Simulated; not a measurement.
This input for HfSi (CsCl-type structure) was spoiled on purpose:

```yaml
crystal:
  lattice:
    - [3.2714395855, 0.0, 0.0]
    - [0.0, 3.2714395855, 0.0]
    - [0.0, 0.0, 3.2714395855]
  atoms:
    - { symbol: Hf, position: [0.0, 0.0, 0.0] }
    - { symbol: Si, position: [0.5, 0.5, 0.5] }
basis:
  ecutwfc: 500
  ecutrho_ratio: 4
kpoints:
  mp_grid: { grid: [10, 10, 10] }
hamiltonian:
  xc: r2scan
scf:
  occupations: { method: gaussian, width: 0.05 }
  max_iter: 100
output:
  forces: true
  stress: true
ecutwfc: 0.3
```

Launched as:
```sh
dft run input.yaml --threads 2 --pin off --max-ram 2662MiB --backend cpu --events-out ev --progress --plain --runs-dir out
```

**Question.** What is wrong with it?

**Answer.** A key at the top level, as another program takes it; here it belongs under basis. Against the sound input: ecutwfc: 0.3 (the cap on iterations is only a precaution).

What the program printed:

```
Error: YAML parse error: error: line 22 column 1: unknown field `ecutwfc`, expected one of crystal, accuracy, basis, kpoints, hamiltonian, magnetization, projection, total_charge, correlation, batch, efield, external_charges, scf, relax, neb, saddle, md, ramp, phonons, dielectric, real_time, elastic, magnetic_configurations, gw, evaluate, workflow, output, checkpoint, execution
  --> <input>:22:1
   |
```

The input was refused before any iteration. Run time: 0.02 s on 2 threads of Arm Neoverse V2, on a shared host, peak memory 0.022 GiB. The run before the change (r²SCAN, 500 eV, 10×10×10 mesh) gave:

```tsv
run	P (GPa)	gap on the mesh (eV)	cell moment (μB)	largest force component (eV/Å)
sound	0.0	metal	–	0.000
```

The start was a prototype's sites filled with these elements. The Crystallography Open Database lists the compound in space group Pnma, so this is a trial structure.

Of that run: A displaced or strained copy of the relaxed cell lay 6.2 meV/atom lower, so the structure isn't a true minimum at this level.
